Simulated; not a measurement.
Stackings of close-packed layers of Ir (one atom a layer), each relaxed to a stress under 0.05 GPa; h and k mark layers whose two neighbours have the same or different letters; energies count from the stacking AB (P6_3/mmc).

The calculation used an electronic-structure code, DFT PBE, scalar-relativistic, plane waves, PAW.

Cutoff 420 eV, Gaussian smearing of 0.10 eV, energies at zero smearing, symmetry of each start kept, no spin polarisation.

```
                  start atoms k mesh excess energy (meV/atom) excess energy on a denser mesh (meV/atom) spacing of like layers (Å) a (Å) denser mesh
              ABC (kkk)      3  18×18×7                     -75.3                                      -75.5                       2.235  2.736     30×30×14
      ABCBCAC (kkhhkhh)      7  18×18×3                     -34.1                                      -34.8                       2.237  2.739      30×30×6
ABABCABCBC (khhkkkkhhk)     10  18×18×2                     -45.2                                          -                       2.237  2.738            -
```

Zero in every row: gap on the mesh (eV).

Spin-orbit coupling is left out, which matters for the bands of heavy elements.

Small energy differences in metals hang on the k mesh (about 10 mJ/m² or 1 to 2 meV/atom on the mesh of the relaxation).

Timing: 4 timed runs behind this (PBE cell relaxation; inputs of 2 to 10 atoms) took 19 s to 13 min of wall time each, on one thread of AMD EPYC (Zen 3) or Intel Xeon Platinum 8488C (Sapphire Rapids). Launch command: `dft run input.yaml --threads 1 --pin off --max-ram 2560MiB --backend cpu --events-out ev --progress --plain --runs-dir out`. The hosts were shared with other jobs. The program was a development build.
